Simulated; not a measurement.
Method: DFT PBE, scalar-relativistic, plane waves, PAW. All cells share a 420 eV cutoff and Γ-centred k meshes spaced about 0.3 Å⁻¹ or finer (0.25 for metals, 2π included). No spin polarisation.

Temperature and zero-point effects are left out.

Two relaxed structures of Ag2PdS2:

A.

```
CELL_PARAMETERS angstrom
3.45130 0.00000 0.00000
-1.72565 2.98891 0.00000
0.00000 0.00000 8.88037
ATOMIC_POSITIONS crystal
Ag 0.33333 0.66667 0.61481
Ag 0.66667 0.33333 0.38519
Pd 0.00000 0.00000 0.00000
S 0.66667 0.33333 0.84166
S 0.33333 0.66667 0.15834
```

B.

```
CELL_PARAMETERS angstrom
-1.70202 3.42200 3.92201
1.70202 -3.42200 3.92201
1.70202 3.42200 -3.92201
ATOMIC_POSITIONS crystal
Ag 0.30709 0.80709 0.50000
Ag 0.69291 0.19291 0.50000
Pd 0.00000 0.00000 0.00000
S 0.24557 0.50000 0.74557
S 0.75443 0.50000 0.25444
```

Question: Which is lower in energy, and by how much?

Answer: B is lower, by 32 meV/atom. A has space group P-3m1 (No. 164), 18.3 Å³/atom and no gap on its mesh; B has space group Immm (No. 71), 18.3 Å³/atom and no gap. Counting S atoms around Ag and Pd (those within 1.25 times the shortest such distance or 1.15 times the sum of covalent radii), A has Ag 3, Pd 6 and B has Ag 6, Pd 4. In A, around Ag lie 3 S at 2.83 Å and 3 Ag at 2.85 Å; Pd is surrounded by 6 S at 2.44 Å; S has 3 Pd at 2.44 Å and 3 Ag at 2.83 Å. In B, Ag is surrounded by 6 S at 2.87–2.94 Å, 2 Pd at 2.95 Å and 1 Ag at 3.03 Å; Pd is surrounded by 4 S at 2.39 Å and 4 Ag at 2.95 Å; S is surrounded by 2 Pd at 2.39 Å and 6 Ag at 2.87–2.94 Å. Both come from trial cells of a structure search, whose lowest cell (Pnnm, 19.4 Å³/atom) lies 81 meV/atom below the lower of the two.

Trial moments fell under 0.15 μB along the way in P-3m1 and Immm; another start might hold them. Cells relaxed within their symmetry can be saddle points. Some types were kept out of the candidates beforehand, so the set may lack a known form.

Wall-clock times, where recorded: PBE single point (4 runs, 5 atoms), 8 to 28 s each; PBE cell relaxation (3 runs, 5 to 10 atoms), 52 s to 2.4 min each. They ran on one thread of Intel Xeon Platinum 8488C (Sapphire Rapids). Launch command: `dft run input.yaml --threads 1 --pin off --max-ram 2560MiB --backend cpu --events-out ev --progress --plain --runs-dir out`. This isn't a like-for-like benchmark. The hosts were shared, so the times are rough. The program was a development build.
